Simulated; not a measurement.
An input:

```yaml
crystal:
  lattice:
    - [-1.381165901, 1.381165901, 1.381165901]
    - [1.381165901, -1.381165901, 1.381165901]
    - [1.381165901, 1.381165901, -1.381165901]
  atoms:
    - { symbol: Co, position: [0.0, 0.0, 0.0] }
hamiltonian:
  xc: pbesol
  pseudopotentials:
    kind: paw
    paw:
      Co: "pseudopotentials/Co.paw"
basis:
  ecutwfc: 420
  fft_grid_basis: typed
kpoints:
  mp_grid: { grid: [26, 26, 26], shift: [0, 0, 0] }
magnetization:
  spin_polarized: false
scf:
  occupations: { method: fermi_dirac, width: 0.1 }
output:
  stress: true
  write_density: true
  write_potential: true
  elf: true
  volumetric_format: npy
```

and its output:

```
Warning: the record states the generating functional pbe (its physics header spells it `PBE`), which answers neither for hamiltonian.xc's functional nor for the pbesol family's — results may be inconsistent (PPs are generated against a specific XC)
Engine: dft, aarch64-unknown-linux-gnu
Pseudopotentials: kind: paw
Pseudopotential: Co, paw, valence charge 17, recommended cutoff 420 eV (normal) 
Functional definition: PBEsol
  exchange = pbesol_x
  correlation = pbesol_c
Crystal: 1 atoms, lattice volume = 10.539 Å³
Basis set: ecut = 420 eV, 201 PW (Γ)
Bands: 13, of which v1, the nominal top of the filled ones, is band 9 counted from 1 (8 counted from 0)
Symmetry: 48 space group operations
Space group: Im-3m (ITA 229), of the structure as read, at distance tolerance 2.2e-5 Å
k-points: 511 of 17576
Non-local potential: Co, projectors of the file, l = 0: 3, l = 1: 2, l = 2: 3, l = 3: 1
PAW form: soft (Blöchl's): semilocal exchange-correlation on the pseudo side does not see the compensation charge
PAW frozen core: Co, regenerated for the run's functional, and the local potential with it (the file was generated under x = pbe(κ = 0.804, μ = 0.2195149727645171), c = pbe(β = 0.06672455060314922))
PAW one-centre angular grid: Co, 590 points (default); XC on 64 Gauss nodes
Initial density: superposition of atomic densities (neutral atoms: chi_scale 0, normalization atom), corrected by the library's trained network
Initial wavefunctions: pseudopotential atomic-orbital guess
Functional: x = pbesol(κ = 0.804, μ = 0.12345679012345678), c = pbesol(β = 0.046)
SCF iter   1: F=—  HF=-5092.623905 eV  |F-HF|=—  |Δ(HF+E_count)|=         —  Δρ=2.29e-2  dr2=2.77e-2  ethr=1.77e-3  ⟨swp⟩=5.1  Hψ=33253  notcnv=0
SCF iter   2: F=—  HF=-5092.618440 eV  |F-HF|=—  |Δ(HF+E_count)|=   5.47e-3  Δρ=3.14e-3  dr2=4.14e-4  ethr=1.63e-4  ⟨swp⟩=2.0  Hψ=12226  notcnv=0
SCF iter   3: F=—  HF=-5092.618574 eV  |F-HF|=—  |Δ(HF+E_count)|=   1.34e-4  Δρ=7.35e-4  dr2=1.56e-5  ethr=2.43e-6  ⟨swp⟩=2.4  Hψ=10761  notcnv=0
SCF iter   4: F=—  HF=-5092.618615 eV  |F-HF|=—  |Δ(HF+E_count)|=   4.07e-5  Δρ=1.39e-4  dr2=6.65e-7  ethr=9.20e-8  ⟨swp⟩=2.0  Hψ=11159  notcnv=0
iter 5 did not close the SCF: its close was put off for the readings that it lacked (scf_convergence_deferred on its scf_iter line)
SCF iter   5: F=-5092.618615 eV  HF=-5092.618615 eV  |F-HF|=4.99e-9  |Δ(HF+E_count)|=   9.95e-8  Δρ=1.19e-5  dr2=9.70e-9  ethr=3.91e-9  ⟨swp⟩=2.7  Hψ=11553  notcnv=0
SCF iter   6: F=-5092.618615 eV  HF=-5092.618615 eV  |F-HF|=0.00e0  |Δ(HF+E_count)|=  4.72e-10  Δρ=7.41e-7  dr2=1.79e-11  ethr=5.70e-11  ⟨swp⟩=5.0  Hψ=33888  notcnv=0
SCF 1 converged in 6 iterations: F = -5092.618615 eV  dr2 = 1.79e-11
SCF converged after 6 iterations
Free energy (F): -5092.618615 eV
Harris-Foulkes:  -5092.618615 eV  (|F-HF|=0.00e0)
Internal energy: -5092.506731 eV  (E = F + TS)
E sigma→0 (E₀):  -5092.562673 eV
Entropy (-TS):   -0.111883 eV (-111.883 meV/atom)
Fermi energy:    19.036883 eV
--- Per-component energies (eV) ---
  E_band       = -233.855316
  E_kinetic    = 454.837070
  E_local      = -2790.724450  (includes V_loc(G=0)·N_el)
  E_nonlocal   = 455.725733
  E_hartree    = 1168.972858
  E_xc         = -157.922544
  E_vxc        = -204.749015  (∫ρ·V_xc dr)
  E_paw        = -1482.301869  (= ΣΔE_a)
  E_vpaw       = -486.890375  (= ΣTr[D̂ρ^β])
  E_aug_tail   = 0.000081  (compensation charges beyond the density's cutoff)
  E_ewald      = -2741.282030
  E_core_change = 0.188419  (= ΣΔE_core)
  E_smearing   = -0.111883  (= −TS)
  E_closure    = 0.000000  (closes the sum)
  Σ components = -5092.618615   (vs F -5092.618615, Δ=0.00e0)
--- Stress (GPa, compression-positive) ---
       -9.614425       0.000000      -0.000000
        0.000000      -9.614425      -0.000000
       -0.000000      -0.000000      -9.614425
  P = ⅓ Tr σ = -9.6144 GPa (-96.144 kbar)
--- Band table (eV; the first three rows and the last of 511) ---
  k-point 0: bands = ["-75.6094", "-38.8041", "-38.8041", "-38.8041", "9.9465", "17.1689", "17.1689", "17.1689", "18.7562", "18.7562", "44.8113", "44.8113", "44.8113"]
  k-point 1: bands = ["-75.6084", "-38.8097", "-38.8060", "-38.8041", "10.0107", "17.1510", "17.1673", "17.2029", "18.7372", "18.7576", "44.3854", "44.7303", "44.7682"]
  k-point 2: bands = ["-75.6054", "-38.8264", "-38.8115", "-38.8040", "10.2017", "17.0986", "17.1601", "17.3036", "18.6854", "18.7620", "43.2778", "44.4473", "44.6497"]
  k-point 510: bands = ["-75.4870", "-39.0806", "-39.0806", "-39.0806", "14.6702", "14.6702", "19.6668", "19.6668", "19.6668", "29.1450", "29.1450", "29.1450", "35.3943"]
```

Time and hardware: the PBEsol equation of state behind this needed 3.6 s (wall time) on 2 threads (processor not recorded). The program was a development build.
